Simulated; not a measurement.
Method: r2SCAN, no spin polarisation; PAW, plane waves to 500 eV, 5×5×4 Γ-centred mesh, fermi-dirac occupations (width 0.015 eV), atoms fixed.

Computed maps in the lattice plane spanned by a (left to right, 6.98 Å, 21 points from zero) and c (bottom to top, 6.70 Å, 20 points from zero), 90° apart, at height 0.490 along b. The fields are smooth PAW ones with compensation charges, not the true ones near nuclei.

Valence density. Digits on a logarithmic scale: 0 up to 0.03 e/Å³, each further digit a factor of 1.6, 9 from 1.3 e/Å³ up:
```
000124566533443222211
100246898754554344543
311358999865554567775
432468907975445689997
544568989974335799898
656667899863224798698
667655677642124699997
566654444321013578876
445542221100001345554
334442100000001123333
345665310000122223443
568887520012444434554
689998642124677654555
688089743246899875444
689899754457998985434
579997656567977985323
357776567667899975211
134444466655788763100
011222345544455532000
000012344433333321000
```

**Question.** The cell is ICl$_{2}$O. Which atoms lie within 0.2 Å of this plane, and where (fractions of a and c)?

**Answer.** Cl at (0.34, 0.79), Cl at (0.85, 0.71), Cl at (0.66, 0.21), Cl at (0.15, 0.29). The whole cell:
```
Cl I O
1.0
     0.00000    6.97979    0.00000
     8.79998   -3.48990    0.00000
     1.34834    0.00000   -6.56276
Cl I O
8 4 4
Direct
  0.76004 0.85326 0.77805
  0.90678 0.14674 0.72195
  0.23996 0.14674 0.22195
  0.09322 0.85326 0.27805
  0.34078 0.48980 0.78933
  0.85098 0.51020 0.71067
  0.65922 0.51020 0.21067
  0.14902 0.48980 0.28933
  0.44640 0.22788 0.67677
  0.21852 0.77212 0.82323
  0.55360 0.77212 0.32323
  0.78148 0.22788 0.17677
  0.66050 0.60560 0.84110
  0.05490 0.39440 0.65890
  0.33950 0.39440 0.15890
  0.94510 0.60560 0.34110
```

Origin: a known structure type with other elements, at an estimated volume, so it need not be a known compound. Caveats: many states at the Fermi level without spin polarisation, so a magnetic state may lie lower.

Time and hardware: the run behind this (16 atoms in its input) took 2.9 min (wall time) on one thread (processor not recorded). The program was a development build.
